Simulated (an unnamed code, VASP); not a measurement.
Two plane-wave programs on ZrS2

File INCAR:

```
ALGO = Normal
EDIFF = 1E-7
ENCUT = 520
GGA = PE
ISIF = 2
ISMEAR = -1
LASPH = T
LCHARG = F
LREAL = F
LWAVE = F
NELM = 60
PREC = Accurate
SIGMA = 0.05
```

The input KPOINTS:

```
k-points
0
Gamma
  7 7 7
```

POSCAR

```
ZrS2
1.0
    4.4464160000      0.0000000000      0.0000000000
   -2.2232080000      3.7026100000      0.0000000000
    0.0000000000      0.0000000000      3.6090000000
Zr S
1 2
Direct
    0.6666700000      0.3333300000      0.5000000000
    0.0000000000      0.0000000000      0.5000000000
    0.3333300000      0.6666700000      0.0000000000
```

The input input.yaml:

```yaml
crystal:
  lattice:
    - [4.446416, 0.0, 0.0]
    - [-2.223208, 3.70261, 0.0]
    - [0.0, 0.0, 3.609]
  atoms:
    - { symbol: Zr, position: [0.66667, 0.33333, 0.5] }
    - { symbol: S, position: [0.0, 0.0, 0.5] }
    - { symbol: S, position: [0.33333, 0.66667, 0.0] }
hamiltonian:
  xc: pbe
  pseudopotentials: { kind: paw }
kpoints:
  mp_grid: { grid: [7, 7, 7] }
scf:
  occupations: { method: fermi_dirac, width: 0.05 }
output:
  forces: true
  stress: true
  eigenvalues: true
```

Change from the starting cell: strain = 0.04.

Alike in both runs: task single point; functional PBE; k mesh 7 × 7 × 7; occupations fermi-dirac, width 0.05 eV; no spin polarisation.

```csv
,VASP,unnamed code
version,VASP 6.6.1,unnamed code
potentials or method,"VASP PAW PBE potentials, release 64 (Zr_sv, S)",unnamed-code PAW
plane-wave cutoff (eV),520,420
valence electrons in the cell,24,24
```

The unnamed code gave:

| Quantity | Value |
| --- | --- |
| gap on the k mesh at the Fermi level (eV) | none |
| pressure (GPa) | -4.7 |
| largest component of the traceless stress (GPa) | 3.95 |
| rms of the force components (eV/Å) | 0.208 |

Estimate VASP's values.

gap on the k mesh at the Fermi level (eV): none; pressure (GPa): -4.7; largest component of the traceless stress (GPa): 3.96; rms of the force components (eV/Å): 0.208.

Atom by atom the forces differ by 0.001 eV/Å (rms over components). A gap of «none» marks a metal or a gap that the smearing closes. With one functional, cell and mesh, what is left measures potentials, basis and numerics.

Time and hardware:

|  | VASP | unnamed code |
| --- | --- | --- |
| wall time | not given | 3.7 s |
| run on | 1 core | 2 threads |
| processor | Intel Xeon Platinum 8375C (Ice Lake) | Arm Neoverse V1 |
| launch command | `mpirun -np 1 vasp_std > vasp.out` | `dft run input.yaml --threads 2 --pin off --max-ram 5632MiB --backend cpu --events-out ev --progress --plain --runs-dir out` |

Each run was timed once on a host shared with other jobs, which can slow it. A run may also have computed things that aren't shown. The unnamed code was a development build. These times show the scale of the cost.
